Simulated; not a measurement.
# Ba2ZrO4: the cost of one run

Method: DFT PBE, scalar-relativistic, plane waves, PAW, unless a step names another level.

3 further runs of the same task are left out: 1 that didn't finish, 2 set aside as unsound or not needed.

## Step 1: The structure to begin with

It takes space group I4/mmm (No. 139, tetragonal). The conventional cell has a = 4.222 Å, b = 4.222 Å, c = 13.512 Å, α = 90.00°, β = 90.00°, γ = 90.00°. Ba (site symmetry 4mm) is surrounded by 9 O at 2.64 to 2.99 Å. Zr (site symmetry 4/mmm) is surrounded by 6 O at 2.11 to 2.13 Å. Around O (site symmetry mmm) lie 2 Zr at 2.11 Å and 4 Ba at 2.90 Å. O (site symmetry 4mm) has 1 Zr at 2.13 Å and 5 Ba at 2.64 to 2.99 Å as nearest neighbours.

As a file:

```cif
data_structure
_symmetry_space_group_name_H-M 'P 1'
_symmetry_Int_Tables_number 1
_cell_length_a 7.3861
_cell_length_b 7.3861
_cell_length_c 7.3861
_cell_angle_alpha 146.789
_cell_angle_beta 146.789
_cell_angle_gamma 47.677
_cell_volume 120.41
loop_
_atom_site_label
_atom_site_type_symbol
_atom_site_fract_x
_atom_site_fract_y
_atom_site_fract_z
_atom_site_occupancy
Ba1 Ba 0.35269 0.35269 0.00000 1
Ba2 Ba 0.64731 0.64731 0.00000 1
Zr1 Zr 0.00000 0.00000 0.00000 1
O1 O 0.50000 0.00000 0.50000 1
O2 O 0.00000 0.50000 0.50000 1
O3 O 0.84245 0.84245 0.00000 1
O4 O 0.15755 0.15755 0.00000 1
```

It came out lowest among 17 distinct ends of the trial cells. At a tolerance of 0.02 Å it has space group I4/mmm (No. 139).

## Step 2: Tight relaxation for the response runs, on the response runs' mesh and smearing

File input.yaml:

```yaml
crystal:
  lattice:
    - [-2.1108134173, 2.1108134173, 6.7559580688]
    - [2.1108134173, -2.1108134173, 6.7559580688]
    - [2.1108134173, 2.1108134173, -6.7559580688]
  atoms:
    - { symbol: Ba, position: [0.3526944663, 0.3526944663, 0.0] }
    - { symbol: Ba, position: [0.6473055337, 0.6473055337, 0.0] }
    - { symbol: Zr, position: [0.0, 0.0, 0.0] }
    - { symbol: O, position: [0.5, 0.0, 0.5] }
    - { symbol: O, position: [0.0, 0.5, 0.5] }
    - { symbol: O, position: [0.8424543966, 0.8424543966, 0.0] }
    - { symbol: O, position: [0.1575456034, 0.1575456034, 0.0] }
basis:
  ecutwfc: 420
kpoints:
  mp_grid: { grid: [8, 8, 8] }
hamiltonian:
  xc: pbe
scf:
  occupations: { method: fixed }
output:
  forces: true
  stress: true
  eigenvalues: true
  write_density: true
  write_potential: true
  elf: true
  volumetric_format: npy
relax:
  adjacent_minimum: "off"
  f_tol: 0.001
  max_steps: 60
  cell: { stress_tol: 0.01 }
```

Started as:

```console
$ dft run input.yaml --threads 3 --pin off --max-ram 7680MiB --backend cpu --events-out ev --progress --plain --runs-dir out
```

**Question.** How long does this run take on 3 threads of Intel Xeon Platinum 8259CL at 2.50GHz (Skylake/Cascade Lake), shared host, and how much memory does it need?

About 50 s, with a peak of 0.64 GiB.
